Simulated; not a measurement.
# TiSi: energy and pressure over a range of volumes, part 2 of 2

Aim: scale the cell of TiSi up and down at fixed shape and fractional positions, and get the equilibrium volume and bulk modulus with LAPW, PAW and all-electron datasets made for the crystal.

DFT PBE; a cell built from a prototype (zincblende type), not taken from measurement. «Crystal datasets» are all-electron PAW datasets made for this crystal. Earlier steps stand in the parts before.

## 10. Volume × 1.05, PAW

File input.yaml:

```yaml
crystal:
  lattice:
    - [0.0, 2.9428896552, 2.9428896552]
    - [2.9428896552, 0.0, 2.9428896552]
    - [2.9428896552, 2.9428896552, 0.0]
  atoms:
    - { symbol: Ti, position: [0.0, 0.0, 0.0] }
    - { symbol: Si, position: [0.25, 0.25, 0.25] }
kpoints:
  mp_grid: { grid: [12, 12, 12] }
scf:
  occupations: { method: fermi_dirac, width: 0.05 }
hamiltonian:
  xc: pbe
  pseudopotentials: { kind: paw }
output:
  forces: true
  stress: true
  eigenvalues: true
  efg: { contact_densities: true }
```

The run is started by

```bash
dft run input.yaml --threads 1 --pin off --max-ram 2048MiB --backend cpu --events-out ev --progress --plain --runs-dir out
```

The program printed, cut to the lines that bear on the results:

```text
[...]
Pseudopotentials: kind: paw
Pseudopotential: Ti, paw, valence charge 12, recommended cutoff 420 eV (normal)
Pseudopotential: Si, paw, valence charge 4, recommended cutoff 420 eV (normal)
Functional definition: PBE
[...]
Crystal: 2 atoms, lattice volume = 50.974 Å³
Basis set: ecut = 420 eV, 965 PW (Γ), exchange–correlation on 60×60×60 points (8 copies of the dense FFT grid, shifted against one another)
Bands: 12, of which v1, the nominal top of the filled ones, is band 8 counted from 1 (7 counted from 0)
Symmetry: 24 space group operations
Space group: F-43m (ITA 216), of the structure as read, at distance tolerance 3.7e-5 Å
k-points: 72 of 1728 (time reversal used)
[...]
SCF iter   1: F=—  HF=-3134.259724 eV  |F-HF|=—  |Δ(HF+E_count)|=         —  Δρ=5.89e-3  dr2=3.14e-2  ethr=1.77e-3  ⟨swp⟩=5.4  Hψ=4905  notcnv=0
[...]
Fermi energy:    5.495159 eV
[...]
--- Forces (eV/Å), atoms counted from 1 ---
  atom   1  Ti     0.00000000    -0.00000000     0.00000000
  atom   2  Si     0.00000000    -0.00000000     0.00000000
[...]
--- Stress (GPa, compression-positive) ---
       -2.727086       0.000000      -0.000000
       -0.000000      -2.727086       0.000000
       -0.000000       0.000000      -2.727086
  P = ⅓ Tr σ = -2.7271 GPa (-27.271 kbar)
--- PAW observables at the nuclei: V_zz in 10²¹ V/m², potentials from the cell's mean, atoms counted from 1 ---
  atom   1  Ti V_zz =    +0.000000   η = 0.0000   by run symmetry: forbidden
            electrostatic potential = -2522.944085 V   contact ρ = 56786.082312 e/Å³
  atom   2  Si V_zz =    -0.000000   η = 0.0000   by run symmetry: forbidden
            electrostatic potential = -1358.773797 V   contact ρ = 12814.367101 e/Å³
--- Band table (eV; the first three rows and the last of 72) ---
  k-point 0: bands = ["-51.5589", "-27.8034", "-27.8034", "-27.8034", "-2.2809", "4.5317", "4.5317", "4.5317", "6.4712", "6.4712", "10.7847", "11.2584"]
[...]
```

Wall time 4.9 s (1 thread of Arm Neoverse V1, shared host); peak memory 0.38 GiB.

Read from it: pressure -2.73 GPa; gap on the k mesh 0.23 eV.

## 11. Volume × 1.05, crystal datasets

input.yaml: that of step 10 with these lines changed.

```diff
@@ -14,3 +14,3 @@
   xc: pbe
-  pseudopotentials: { kind: paw }
+  pseudopotentials: { kind: all_electron, datasets: crystal }
 output:
```

The run is started by

```bash
dft run input.yaml --threads 1 --pin off --max-ram 2048MiB --backend cpu --events-out ev --progress --plain --runs-dir out
```

The program printed, cut to the lines that bear on the results:

```text
[...]
[... 2 set-up lines as earlier in the session ...]
Pseudopotential: Si, paw, valence charge 4, recommended cutoff 200 eV (normal), Koelling and Harmon's equation, gaussian nucleus
[... 1 set-up line as earlier in the session ...]
[...]
Crystal: 2 atoms, lattice volume = 50.974 Å³
Basis set: ecut = 200 eV, 331 PW (Γ), exchange–correlation on 40×40×40 points (8 copies of the dense FFT grid, shifted against one another)
Bands: 8, of which v1, the nominal top of the filled ones, is band 4 counted from 1 (3 counted from 0)
[... 2 set-up lines as earlier in the session ...]
k-points: 72 of 1728 (time reversal used)
[...]
--- Forces (eV/Å), atoms counted from 1 ---
  atom   1  Ti     0.00000000    -0.00000000    -0.00000000
  atom   2  Si     0.00000000     0.00000000     0.00000000
[...]
--- Stress (GPa, compression-positive) ---
       -2.748476       0.000000       0.000000
        0.000000      -2.748476      -0.000000
        0.000000      -0.000000      -2.748476
  P = ⅓ Tr σ = -2.7485 GPa (-27.485 kbar)
  It holds what live shells' own plane waves past their cutoff add
--- PAW observables at the nuclei: V_zz in 10²¹ V/m², potentials from the cell's mean, atoms counted from 1 ---
  atom   1  Ti V_zz =    +0.000000   η = 0.0000   by run symmetry: forbidden
            electrostatic potential = -2522.903472 V   contact ρ = 56833.496196 e/Å³
  atom   2  Si V_zz =    +0.000000   η = 0.0000   by run symmetry: forbidden
            electrostatic potential = -1358.392233 V   contact ρ = 12823.360146 e/Å³
--- Band table (eV; the first three rows and the last of 72) ---
  k-point 0: bands = ["-1.6587", "5.1537", "5.1537", "5.1537", "7.0933", "7.0933"]
[...]
```

Wall time 8.1 s (1 thread of Arm Neoverse V1, shared host); peak memory 0.41 GiB.

In short: pressure -2.75 GPa; gap on the k mesh 0.23 eV.

## 12. The equation of state

The rows at scale 1 come from earlier runs of the unscaled cell with the same settings.

```
          method  volume (Å³/atom)  F above the lowest (meV/atom)  pressure (GPa)  gap on the k mesh (eV)
            LAPW            23.060                           12.6            3.45                       –
            LAPW            23.667                            3.0            1.63                       –
            LAPW            24.274                            0.0            0.01                    0.16
            LAPW            24.880                            2.8           -1.45                    0.20
            LAPW            25.487                           10.8           -2.75                    0.23
             PAW            23.060                           12.8            3.48                       –
             PAW            23.667                            3.2            1.66                       –
             PAW            24.274                            0.0            0.03                    0.16
             PAW            24.880                            2.7           -1.42                    0.20
             PAW            25.487                           10.6           -2.73                    0.23
crystal datasets            23.060                              –            3.44                       –
crystal datasets            24.274                              –            0.01                    0.16
crystal datasets            25.487                              –           -2.75                    0.23
```

## 13. What came out

What follows sums up all 2 parts.

```
                      quantity           value
     equilibrium volume (LAPW)  24.277 Å³/atom
           bulk modulus (LAPW)          61 GPa
its pressure derivative (LAPW)             3.4
      equilibrium volume (PAW)  24.287 Å³/atom
            bulk modulus (PAW)          61 GPa
 its pressure derivative (PAW)             3.4
```

A third-order Birch-Murnaghan fit to the LAPW pressures puts zero pressure at 24.28 Å³/atom, less than 0.1 % from the given cell, with a bulk modulus of 61 GPa. PAW's volume lies +0.04 % and its modulus less than 0.1 % from LAPW's. No thermal or zero-point expansion is included.
